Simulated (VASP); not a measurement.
Results of a VASP single-point calculation on Li₂S (strained antifluorite)

POSCAR

```
S  Li
 1.0000000000000000
     0.0000000000000000    2.8452942165000001    2.8026148032000000
     2.8452942165000001    0.0000000000000000    2.8026148032000000
     2.8452942165000001    2.8452942165000001    0.0000000000000000
 S   Li
   1   2
Cartesian
  0.0000000000000000  0.0000000000000000  0.0000000000000000
  1.4226471082500001  1.4226471082500001  1.4013074016000000
  4.2679413247499998  4.2679413247499998  4.2039222047999996
```

The gap between bands v and c is 3.30 eV and the least direct gap is 4.34 eV.

Band v is the last that the valence electrons fill when counted band by band, and c is the next. Levels in eV from the top of v:

```
point    v−1      v     c   c+1
    Γ  -0.05   0.00  4.34  6.17
    X  -1.47  -1.46  3.37  7.14
    K  -2.00  -1.26  4.51  8.02
    L  -0.59  -0.51  6.15  6.49
    W  -1.86  -1.84  5.44  7.26
```

Question: Which of these levels of theory gave these results?
A. PBE0
B. PBEsol
C. LDA
D. PBE with spin–orbit coupling
E. HSE06
F. PBE
G. r²SCAN

Answer: F.

The INCAR was:

```
SIGMA = 0.02
NSW = 0
PREC = Accurate
ISMEAR = -1
LWAVE = .FALSE.
GGA = PE
NELM = 120
EDIFF = 1E-7
LREAL = .FALSE.
IBRION = -1
ISIF = 2
ENCUT = 520
LCHARG = .FALSE.
NBANDS = 13
LASPH = .TRUE.
```

The PBE single point behind this (3 atoms in its input) took 35 s on one MPI rank of Intel Xeon Platinum 8488C. The command was `mpirun -np 1 vasp_std`. The host was shared, so the time is rough.
